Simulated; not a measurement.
Theory: DFT PBE, scalar-relativistic, plane waves, PAW. All cells share a 420 eV cutoff and Γ-centred k meshes spaced at most about 0.3 Å⁻¹ (about 0.25 or finer for metals, 2π included). No spin polarisation.

All energies are static (0 K, no zero-point motion).

**Question.** Order these relaxed structures of TaSb₄Au by energy, lowest first, with the energy over the lowest of them.
A.

```cif
data_structure
_symmetry_space_group_name_H-M 'I422'
_symmetry_Int_Tables_number 97
_cell_length_a 6.8068
_cell_length_b 6.8068
_cell_length_c 6.0305
_cell_angle_alpha 90.000
_cell_angle_beta 90.000
_cell_angle_gamma 90.000
_cell_volume 279.41
loop_
_atom_site_label
_atom_site_type_symbol
_atom_site_symmetry_multiplicity
_atom_site_Wyckoff_symbol
_atom_site_fract_x
_atom_site_fract_y
_atom_site_fract_z
_atom_site_occupancy
Ta1 Ta 2 b 0.00000 0.00000 0.50000 1
Sb1 Sb 8 j 0.15410 0.65410 0.25000 1
Au1 Au 2 a 0.00000 0.00000 0.00000 1
```

B.

```cif
data_structure
_symmetry_space_group_name_H-M 'F-43m'
_symmetry_Int_Tables_number 216
_cell_length_a 8.4875
_cell_length_b 8.4875
_cell_length_c 8.4875
_cell_angle_alpha 90.000
_cell_angle_beta 90.000
_cell_angle_gamma 90.000
_cell_volume 611.41
loop_
_atom_site_label
_atom_site_type_symbol
_atom_site_symmetry_multiplicity
_atom_site_Wyckoff_symbol
_atom_site_fract_x
_atom_site_fract_y
_atom_site_fract_z
_atom_site_occupancy
Ta1 Ta 4 a 0.00000 0.00000 0.00000 1
Sb1 Sb 16 e 0.87475 0.37475 0.87475 1
Au1 Au 4 d 0.25000 0.25000 0.75000 1
```

**Answer.** A (0 meV/atom), B (884 meV/atom). Forms: A I422; B F-43m. Counting Sb atoms around Au and Ta (those within 1.25 times the shortest such distance or 1.15 times the sum of covalent radii; the shortest distance is added where it is long for a bond): A has Ta 8, Au 8; B has Ta 12, Au 12 from 3.5 Å. A holds Sb–Sb pairs (shortest 2.97 Å); B holds Sb–Sb bonds in all directions (shortest 2.99 Å). Both come from invented guesses. Even the lowest of the cells shown lies +0.04 eV/atom against the elements.

These runs have no spin–orbit coupling, which can matter for Au, Sb and Ta. Cells relaxed within their symmetry can be saddle points. Some types were kept out of the candidates beforehand, so the set may lack a known form.
